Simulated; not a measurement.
Level of theory: DFT PBE, scalar-relativistic, plane waves, PAW. Cutoff 420 eV, Γ-centred meshes of about 0.25 Å⁻¹ or finer for metals and 0.3 Å⁻¹ for insulators (2π included), Gaussian smearing. No spin polarisation.

This relaxed Al₂In₃ cell comes from a structure search over trial cells.

```xyz
10
Lattice="7.7199 0.0000 0.0000 0.0000 7.7199 0.0000 0.0000 0.0000 3.9919" Properties=species:S:1:pos:R:3 pbc="T T T"
Al    0.9529    4.8128    0.0000
Al    6.7670    2.9070    0.0000
Al    4.8128    6.7670    0.0000
Al    2.9070    0.9529    0.0000
In    3.8599    3.8599    0.0000
In    0.0000    0.0000    0.0000
In    5.2360    1.3760    1.9959
In    2.4839    6.3439    1.9959
In    1.3760    2.4839    1.9959
In    6.3439    5.2360    1.9959
```

Wave vectors count in units of this cell's reciprocal vectors.

Question: Is it a true minimum?

Answer: No. The phonons on a 1×1×2 q mesh of the computed 10-atom cell go imaginary, to 33i cm⁻¹ at q = (0.00, 0.00, -0.50). (Phonon run: 4×4×8 k mesh, Gaussian smearing of 0.10 eV.) With atoms moved at random and symmetry off, it falls by 15 meV/atom into P4_2/mnm (No. 136). Conventional cell: a = 7.844 Å, c = 7.672 Å. Al has 1 Al at 2.75 Å, 1 Al at 2.92 Å and 8 In at 2.96–3.17 Å; In on a site of symmetry -4 is surrounded by 4 Al at 3.14 Å, 8 In at 3.40–3.57 Å and 2 In at 3.84 Å; around In on a site of symmetry m2m lie 6 Al at 2.99–3.09 Å, 6 In at 3.40–3.57 Å and 2 In at 3.91 Å; In on a second site of symmetry m2m has 2 Al at 2.96 Å, 4 Al at 3.17 Å, 1 In at 3.20 Å, 6 In at 3.57 Å and 2 In at 3.91 Å.

```cif
data_structure
_symmetry_space_group_name_H-M 'P4_2/mnm'
_symmetry_Int_Tables_number 136
_cell_length_a 7.8444
_cell_length_b 7.8444
_cell_length_c 7.6723
_cell_angle_alpha 90.000
_cell_angle_beta 90.000
_cell_angle_gamma 90.000
_cell_volume 472.11
loop_
_atom_site_label
_atom_site_type_symbol
_atom_site_symmetry_multiplicity
_atom_site_Wyckoff_symbol
_atom_site_fract_x
_atom_site_fract_y
_atom_site_fract_z
_atom_site_occupancy
Al1 Al 8 j 0.62378 0.62378 0.69061 1
In1 In 4 d 0.00000 0.50000 0.25000 1
In2 In 4 f 0.21231 0.21231 0.00000 1
In3 In 4 g 0.14423 0.14423 0.50000 1
```

Phonons of metals hang on the k mesh and the smearing.

Wall time of the runs, where recorded: PBE cell relaxation (2 runs, 10 to 20 atoms), 40 to 73 s each on 1 to 4 threads; PBE phonon run, 5 min on 3 threads. They ran on Arm Neoverse V2. Launch command of the longest: `dft run input.yaml --threads 3 --pin off --max-ram 7680MiB --backend cpu --events-out ev --progress --plain --runs-dir out`. Each time covers all that its run computed. The hosts were shared with other jobs. The program was a development build.
